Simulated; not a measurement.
This run works on a proposed trial structure, not on a known crystal.

Input and command of a plane-wave DFT calculation:

```yaml
crystal:
  lattice:
    - [2.9305493748, 0.0, 0.0]
    - [-1.4652746874, 2.5379302056, 0.0]
    - [0.0, 0.0, 7.7562064782]
  atoms:
    - { symbol: B, position: [0.3333333333, 0.6666666667, 0.9594219173] }
    - { symbol: B, position: [0.6666666667, 0.3333333333, 0.0405780827] }
    - { symbol: B, position: [0.6666666667, 0.3333333333, 0.4594219173] }
    - { symbol: B, position: [0.3333333333, 0.6666666667, 0.5405780827] }
    - { symbol: W, position: [0.3333333333, 0.6666666667, 0.25] }
    - { symbol: W, position: [0.6666666667, 0.3333333333, 0.75] }
basis:
  ecutwfc: 420
kpoints:
  mp_grid: { grid: [12, 12, 4] }
  band_path:
    path:
      - [[0.0, 0.0, 0.0], [0.5, 0.0, 0.0], [0.33333333, 0.33333333, 0.0], [0.0, 0.0, 0.0], [0.0, 0.0, 0.5], [0.5, 0.0, 0.5], [0.33333333, 0.33333333, 0.5], [0.0, 0.0, 0.5]]
      - [[0.5, 0.0, 0.5], [0.5, 0.0, 0.0]]
      - [[0.33333333, 0.33333333, 0.5], [0.33333333, 0.33333333, 0.0]]
    npoints: 10
hamiltonian:
  xc: pbe
scf:
  occupations: { method: gaussian, width: 0.1 }
output:
  forces: true
  stress: true
  eigenvalues: true
  populations: true
  dos: { projected: true, de: 0.02 }
  bader: false
magnetization:
  noncollinear: true
  spin_orbit: true
```

```bash
dft run input.yaml --threads 1 --pin off --max-ram 2560MiB --backend cpu --events-out ev --progress --plain --runs-dir out
```

Processor: Intel(R) Xeon(R) Platinum 8259CL CPU @ 2.50GHz (Skylake/Cascade Lake), 1 thread, on a host shared with other jobs.

Q: Estimate time, memory and problem size.

A: About 98 s, peak memory 0.69 GiB. It solves 52 bands at 57 k points (after reduction by symmetry) with about 1117 plane waves, in 8 SCF iterations.
